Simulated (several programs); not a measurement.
## ZrOTe (Janus 2H monolayer) from semi-empirical methods to plane-wave DFT

ZrOTe as a Janus 2H monolayer, relaxed with r2SCAN in the unnamed code, was computed with several methods. In-plane lattice: a = 3.487 Å, b = 3.487 Å, γ = 120.0°; thickness between the outer nuclei 2.94 Å. Zr has 3 O at 2.18 Å and 3 Te at 2.91 Å; O has 3 Zr at 2.18 Å and 1 Te at 2.94 Å; Te has 3 Zr at 2.91 Å and 1 O at 2.94 Å. Values at 0 K without nuclear motion; spin polarisation is off, and the phase may be a hypothetical one.

```yaml
crystal:
  lattice:
    - [3.48725, 0.00000, 0.00000]
    - [-1.74363, 3.02005, 0.00000]
    - [0.00000, 0.00000, 30.80657]
  atoms:
    - { symbol: Zr, position: [0.33333, 0.66667, 0.30590] }
    - { symbol: O, position: [0.66667, 0.33333, 0.33304] }
    - { symbol: Te, position: [0.66667, 0.33333, 0.23750] }
```
The sheet repeats along a and b alone.

Gaps and times are for a single point on this cell. Times are rough, from shared hosts (AMD EPYC 7R13 Processor; Arm Neoverse V1; NVIDIA H100 80GB HBM3), and each method has its own mesh and cell size. PM6 (MOPAC), PM7 (MOPAC), GFN1-xTB (tblite), GFN2-xTB (tblite) treat a cluster of cells at its zone centre, which samples few k points: where these miss a band edge, the gap comes out too large for that reason alone. Gaps from k meshes are read at a limited set of points (mesh, symmetry points, PBE's band edges), so each method's own least gap may be somewhat smaller. xTB and the PM methods were fitted mostly to molecules, and can miss a solid's gap by electronvolts. Minimal bases can be far off for gaps. Times of the plane-wave ladder aren't listed, since it ran on unlike processors and cards. d marks a direct gap, i an indirect one (no mark: not told apart).

```
                              method              kind      gap (eV)  atoms computed  processor time
                   GFN1-xTB (tblite)     tight binding          0.08         cluster               –
                   GFN2-xTB (tblite)     tight binding          0.12         cluster               –
                         PM7 (MOPAC)    semi-empirical          5.26         cluster               –
light PBE (260 eV and a coarse mesh)  light plane-wave  overlap 0.28               3           5.3 s
                             PBE+SOC         semilocal  overlap 0.45               3               –
                                 LDA         semilocal  overlap 0.35               3               –
              PBE/single zeta (GPAW)       small basis  overlap 0.29               3               –
                         PM6 (MOPAC)    semi-empirical          3.57         cluster               –
                                 PBE         semilocal  overlap 0.29               3               –
                                PBE0            hybrid        0.89 i               3               –
                               HSE06            hybrid        0.20 i               3               –
                              r2SCAN         semilocal  overlap 0.14               3               –
```

Against HSE06 (0.20 eV) and with closed or daggered gaps left aside, the nearest gap at the points sampled is that of GFN2-xTB (tblite) (-0.08 eV) and the farthest that of PM7 (MOPAC) (+5.06 eV). HSE06 is only a yardstick of convenience, and nearness to it can be luck.

With PBE and r2SCAN the bands overlap or touch, or nearly. Semilocal functionals can close a real gap, so this doesn't show a metal; small gaps of other methods may in turn close between the points read or with spin-orbit coupling, and the solid may be a semimetal.

Only the rows marked +SOC include spin-orbit coupling.
